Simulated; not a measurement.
A 6-atom cell of MoWSe4 built on the 2H bulk structure, 6 atoms and 92 valence electrons in a cell of about 124 Å³, was run 7 times in a PAW code, each time on 4 threads of Intel(R) Xeon(R) Processor @ 2.50GHz (Skylake/Cascade Lake), on a shared host.

| run | k mesh | irreducible k | cutoff (eV) | plane waves | bands | SCF iterations | wall time | peak host memory (GiB) |
| --- | --- | --- | --- | --- | --- | --- | --- | --- |
| relaxation, PBE-D3(BJ) | 12×12×2 | 38 | 420 | 2347 | 56 | 72 | ? | ? |
| relaxation, r2SCAN+rVV10 | 12×12×2 | 38 | 500 | 3119 | 56 | 55 | ? | ? |
| bands, PBE | 12×12×2 | 38 | 420 | 2467 | 51 | 9 | 20 s | 0.7 |
| single point, r2SCAN | 12×12×2 | 38 | 500 | 3119 | 51 | 9 | 29 s | 0.81 |
| single point, HSE06 | 6×6×2 | 14 | 420 | 2467 | 51 | 26 | 5.1 min | 3.1 |
| single point, PBE+SOC | 12×12×2 | 38 | 420 | 2467 | 102 | 10 | ? | ? |
| single point, PBE0 | 6×6×2 | 14 | 420 | 2467 | 51 | 27 | 5.4 min | 3 |

**Question.** Estimate the missing times and memories.

**Answer.**
```tsv
run	wall time	peak host memory (GiB)
relaxation, r2SCAN+rVV10	3 min	0.94
single point, PBE+SOC	94 s	1.8
relaxation, PBE-D3(BJ)	91 s	0.62
```

Only the levels marked +SOC include spin-orbit coupling.
